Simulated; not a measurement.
Is this Sr3Nb structure a true minimum?

Computed with an electronic-structure code, DFT PBE, scalar-relativistic, plane waves, PAW. Plane waves to 420 eV, a k mesh through Γ of 10×10×10 on the computed 4-atom cell and Gaussian smearing (0.10 eV); no spin polarisation.

The cell below (4 atoms, Pm-3m (No. 221)) is relaxed within its symmetry. It is a trial structure, and others of Sr3Nb can lie lower.

```
CELL_PARAMETERS angstrom
5.32002 0.00000 0.00000
0.00000 5.32002 0.00000
0.00000 0.00000 5.32002
ATOMIC_POSITIONS crystal
Sr 0.00000 0.50000 0.50000
Sr 0.50000 0.00000 0.50000
Sr 0.50000 0.50000 0.00000
Nb 0.00000 0.00000 0.00000
```

For the test a repeat of it with 8 atoms was strained at random by about 1.5 %, the atoms were moved at random (σ = 0.05 Å), and all was relaxed without symmetry on a coarse k mesh with 0.1 eV smearing.

The k mesh leaves about 4 meV/atom of noise in metals.

Q: Is the structure stable against such a distortion?

A: It returns to Pm-3m (No. 221), within 1 meV/atom of the start's energy. No instability shows in this cell, though one random start can't exclude a very soft mode.

Cost: 3 runs of about 2.5 core-minutes in all, on Arm Neoverse V2 (shared hosts).